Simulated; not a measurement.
Which starts lead to the lowest BeZn3Se4 cell?

Computed with an electronic-structure code, DFT PBE, scalar-relativistic, plane waves, PAW. Each cell gets a short relaxation within its symmetry: 420 eV, a coarse mesh through Γ, smearing of 0.15 eV, at most 16 steps to 0.08 eV/Å and 0.8 GPa. No spin polarisation. Energies are free energies per atom, good to about 0.1 eV/atom between metallic cells, end volumes are rough, and groups of ends are read at 0.1 Å.

The candidates are structure types from databases with the species swapped, cells proposed by chemical analogy and random cells on Wyckoff sites, with guessed sizes.

| # | made from | sites | V start (Å³/atom) |
| --- | --- | --- | --- |
| 1 | Sr4GaSi3 cell (Pmm2) | Be 1a; Zn 1b, 1d, 1c; Se 1a, 1b, 1d, 1c | 25.3 |
| 2 | random sites (P-4m2) | Be 1a; Zn 1c, 2e; Se 2g, 1d, 1b | 21.0 |
| 3 | random sites (Pm-3m) | Be 1b; Zn 3d; Se 1a, 3c | 21.5 |
| 4 | TlIn3Se4 cell (I422) | Be 2a; Zn 4c, 2b; Se 8j | 21.9 |
| 5 | random sites (Immm) | Be 2c; Zn 4i, 2d; Se 8k | 23.3 |
| 6 | random sites (R-3m) | Be 3b; Zn 9d; Se 3a, 9e | 20.0 |
| 7 | random sites (Pm-3m) | Be 1a; Zn 3d; Se 1b, 3c | 21.1 |
| 8 | Mn3Ni4Sn cell (R-3m) | Be 3a; Zn 6c, 3b; Se 6c, 6c | 20.1 |
| 9 | proposed by analogy (P-4m2) | Be 1a; Zn 2f, 1d; Se 2g, 2g | 19.6 |
| 10 | CrFe3Sb4 cell (P-3m1) | Be 1a; Zn 1b, 2c; Se 2d, 2d | 17.7 |
| 11 | proposed by analogy (Pmn2_1) | Be 2a; Zn 2a, 4b; Se 2a, 4b, 2a | 19.6 |
| 12 | random sites (Immm) | Be 2c; Zn 2d, 4e; Se 8l | 24.9 |
| 13 | proposed by analogy (P-43m) | Be 1a; Zn 3c; Se 4e | 19.6 |
| 14 | random sites (P4/mmm) | Be 1c; Zn 2f, 1d; Se 1a, 2h, 1b | 23.6 |
| 15 | NbTl3Se4 cell (I-43m) | Be 2a; Zn 6b; Se 8c | 22.9 |
| 16 | AlCr3B4 cell (Pmmm) | Be 1h; Zn 2q, 1e; Se 2t, 2s | 17.8 |
| 17 | VCu3S4 cell (P-43m) | Be 1a; Zn 3d; Se 4e | 21.9 |
| 18 | random sites (P4/mmm) | Be 1c; Zn 1a, 2f; Se 2g, 2h | 25.2 |
| 19 | proposed by analogy (I-42m) | Be 2a; Zn 4d, 2b; Se 8i | 19.6 |
| 20 | random sites (P4/mmm) | Be 1b; Zn 2f, 1a; Se 2g, 2h | 25.0 |
| 21 | CaCd3O4 cell (Cmmm) | Be 2b; Zn 4f, 2a; Se 4i, 4h | 16.6 |
| 22 | RbZn4As3 cell (P4/mmm) | Be 1b; Zn 2h, 1a; Se 4i | 21.4 |
| 23 | Sm3TmS4 cell (Pmmm) | Be 1a; Zn 2t, 1c; Se 1g, 2s, 1e | 18.0 |
| 24 | random sites (P6/mmm) | Be 1a; Zn 2e, 1b; Se 2d, 2c | 21.3 |
| 25 | Cu3AsS4 cell (P-43m) | Be 1a; Zn 3c; Se 4e | 19.1 |
| 26 | random sites (Amm2) | Be 2b; Zn 4d, 2a; Se 4e, 2b, 2a | 24.1 |
| 27 | random sites (Cmmm) | Be 2c; Zn 4i, 2d; Se 8p | 21.6 |

Question: What does the screen give?

Answer: The lowest end has space group I-42m (No. 121) and 21.7 Å³/atom; only candidate 19 reaches it. The lowest start before relaxing, candidate 19, is that one. 3 other ends lie within 0.1 eV/atom of it, so the top isn't resolved yet.

```
 #  E start (eV/atom)  E end (eV/atom)  end group  V end (Å³/atom)       finished  same end as
19               0.06             0.00      I-42m             21.7            yes            -
11               0.13             0.01     Pmn2_1             22.0            yes            -
25               0.23             0.04      P-43m             21.9            yes            -
13               0.11             0.04      P-43m             21.8            yes           25
 9               0.12             0.05      P-4m2             21.9            yes            -
17               0.18             0.13      P-43m             24.8            yes            -
10               0.61             0.41      P-3m1             18.4            yes            -
23               0.44             0.41       Pmmm             18.7            yes            -
21               0.50             0.41       Cmmm             18.8            yes            -
 6               0.81             0.43      Pm-3m             18.7            yes            -
 3               0.50             0.43      Pm-3m             18.5            yes            6
15               0.63             0.48      I-43m             18.6            yes            -
 8               1.02             0.52       R-3m             18.1  stopped early            -
 1               1.30             0.53       Pmm2             22.3            yes            -
 4               0.83             0.71       I422             18.9            yes            -
16               2.35             0.75       Pmmm             22.2  stopped early            -
 7               0.78             0.76      Pm-3m             19.7            yes            -
26               3.51             0.77       Amm2             21.5  stopped early            -
12               1.15             0.84       Immm             21.0            yes            -
14               1.11             0.94     P4/mmm             26.3            yes            -
18               1.51             0.97     P4/mmm             25.7            yes            -
 2               1.60             0.97      P-4m2             28.7            yes            -
 5               1.09             1.01       Immm             21.3            yes            -
20               1.57             1.02     P4/mmm             30.1            yes            -
27               6.98             1.05       Cmmm             22.2  stopped early            -
22               1.42             1.06     P4/mmm             21.2            yes            -
24               1.49             1.13     P6/mmm             24.0            yes            -
```

Energies count from the lowest end; groups are read at 0.1 Å. Cells stopped early, at the step cap or the time limit, are upper bounds. Ends are matched loosely, so a merged end can be a slightly distorted copy, and ends listed apart can be strained forms of one structure.

The runs shown took about 31 CPU minutes on Intel(R) Xeon(R) Processor @ 2.70GHz, a shared host. Some candidate types were left out of the draw beforehand, so a known form may be missing.
